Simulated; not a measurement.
These are results of DFT PBE, scalar-relativistic, plane waves, PAW, and for the lanthanide a 4f-in-core norm-conserving potential, in the program, not measurements. All cells share a 690 eV cutoff and Γ-centred k meshes spaced about 0.3 Å⁻¹ or finer (0.25 for metals, 2π included). Collinear spin where magnetic atoms keep a moment.

Temperature and zero-point effects are left out.

Two forms of SmVN2 were relaxed alike.

A. (ferromagnetic moments up to 0.5 μB)

```
CELL_PARAMETERS angstrom
3.11096 0.00000 0.00000
-1.55548 2.69417 0.00000
0.00000 0.00000 5.73590
ATOMIC_POSITIONS crystal
Sm 0.00000 0.00000 0.50000
V 0.00000 0.00000 0.00000
N 0.33333 0.66667 0.80581
N 0.66667 0.33333 0.19419
```

B. (no moments)

```
CELL_PARAMETERS angstrom
3.34798 0.00000 0.00000
0.00000 2.76709 2.75676
0.00000 -2.76709 2.75676
ATOMIC_POSITIONS crystal
Sm 0.50000 0.87296 0.87296
V 0.00000 0.36157 0.36157
N 0.00000 0.88576 0.38600
N 0.00000 0.38600 0.88576
```

Question: Which form is favoured at zero pressure, and by what margin per atom?

Answer: B is lower, by 0.43 eV/atom. A has space group P-3m1 (No. 164), 12.0 Å³/atom and no gap on its mesh; B has space group Amm2 (No. 38), 12.8 Å³/atom and no gap. Counting N atoms around Sm and V (those within 1.25 times the shortest such distance or 1.15 times the sum of covalent radii; a plus sign parts nearer from farther groups), A has Sm 6, V 6 and B has Sm 8, V 2+2. Their magnetic states differ too. The lower one is the more open, so pressure narrows the difference. Both come from trial cells of a structure search.

The zero gap of Amm2 may come from the functional, which often closes small gaps, or the cell may be a true semimetal. The magnetic state reached may not be the lowest. Trial moments fell under 0.15 μB along the way in Amm2; another start might hold them. Cells relaxed within their symmetry can be saddle points. Some structure types and database cells were kept out of the candidates from the start, so a known form may be missing.

The lanthanide is trivalent by construction, without f bands, f moments or other valences.

Wall time of the runs, where recorded: PBE phonon run, 6.9 min on 3 threads; PBE cell relaxation (3 runs, 4 atoms), 6.5 to 11 min each on one thread. They ran on Intel Xeon at 2.5 GHz (Skylake/Cascade Lake). Launch command of the longest: `dft run input.yaml --threads 1 --pin off --max-ram 2816MiB --backend cpu --events-out ev --progress --plain --runs-dir out`. Each time covers all that its run computed. The hosts were shared, and the program was a development build.
